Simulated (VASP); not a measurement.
Input of a VASP 6.6.1 run:

File POSCAR:

```
BP
1.0
   -0.0623030705      2.2060126019      2.2060126019
    2.2060126019     -0.0623030705      2.2060126019
    2.2060126019      2.2060126019     -0.0623030705
B P
1 1
Direct
   -0.0014129916     -0.0014129916     -0.0014129916
    0.2514129916      0.2514129916      0.2514129916
```

Contents of INCAR.step1:

```
SYSTEM = BP
ALGO = Normal ; EDIFF = 1E-4
ENCUT = 520 ; GGA = PE
ISMEAR = 0 ; LASPH = .True.
LCHARG = .False. ; LREAL = .False.
LWAVE = .True. ; NBANDS = 11
NELM = 100 ; PREC = Accurate
SIGMA = 0.01
```

The input INCAR.step2:

```
SYSTEM = BP
ALGO = Normal ; EDIFF = 1E-6
ENCUT = 520 ; ISIF = 2
ISMEAR = 0 ; ISTART = 1
LASPH = .True. ; LCHARG = .False.
LMIXTAU = .True. ; LREAL = .False.
LWAVE = .False. ; METAGGA = R2SCAN
NBANDS = 11 ; NELM = 100
PREC = Accurate ; SIGMA = 0.01
```

The input KPOINTS:

```
k-points
0
Gamma
  10 10 10
  0 0 0
```

Potentials or basis: VASP PAW PBE potentials, release 64 (B, P).

Run with:

```console
$ cat potpaw_PBE.64/B/POTCAR potpaw_PBE.64/P/POTCAR > POTCAR
$ cp INCAR.step1 INCAR
$ mpirun -np 1 vasp_std > vasp.out
$ cp INCAR.step2 INCAR
$ mpirun -np 1 vasp_std > vasp.out
```

(1) Estimate the band gap on the k mesh.

(2) Estimate the pressure.

Answers

(1) 1.01 eV, indirect (least direct gap 3.21 eV).

(2) 7.3 GPa.

Caveat: the PAW data sets were made with another functional, which shifts forces and pressure a little.

The r2SCAN single point behind this (2 atoms in its input) took 50 s of wall time on one MPI rank of AMD EPYC 9R45 (Zen 5). The host was shared with other jobs.
